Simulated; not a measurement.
## Relaxing FeS in the zincblende type

First guess:

```yaml
crystal:
  lattice:
    - [0.00000, 2.53226, 2.53226]
    - [2.53226, 0.00000, 2.53226]
    - [2.53226, 2.53226, 0.00000]
  atoms:
    - { symbol: Fe, position: [0.00000, 0.00000, 0.00000] }
    - { symbol: S, position: [0.25000, 0.25000, 0.25000] }
```

These are results of DFT, PBE, PAW with the program's default frozen-core files, scalar-relativistic, not measurements.

Cell and atoms relax within the symmetry of the start on a 14×14×14 k mesh with 0.08 eV Fermi–Dirac smearing, from parallel moments.

The start is built from a prototype, known or not as a phase of this compound; the cutoff is 420 eV.

The magnetic state is the one reached from parallel moments; other orders may lie lower.

**Question.** What is the pressure of the first guess?

**Answer.** -7.61 GPa.

**Question.** What does it relax to?

**Answer.** a = 4.944 Å, b = 4.944 Å, c = 4.944 Å, α = 90.00°, β = 90.00°, γ = 90.00° (conventional cell), 15.10 Å³ per atom:
```xyz
2
Lattice="0.0000 2.4718 2.4718 2.4718 0.0000 2.4718 2.4718 2.4718 0.0000" Properties=species:S:1:pos:R:3 pbc="T T T"
Fe    0.0000    0.0000    0.0000
S     1.2359    1.2359    1.2359
```

**Question.** How much energy does the relaxation release?

**Answer.** 29 meV/atom.

**Question.** What moment does the relaxed primitive cell (2 atoms) carry?

**Answer.** 0.36 μB.

Run time: the run behind this (2 atoms in its input) needed 1.7 min on one thread of Intel Xeon Platinum 8488C (Sapphire Rapids), with a peak memory of 0.47 GiB. The command was `dft run input.yaml --threads 1 --pin off --max-ram 3072MiB --backend cpu --events-out ev --progress --plain --runs-dir out`. The host was shared with other jobs. The program was a development build.
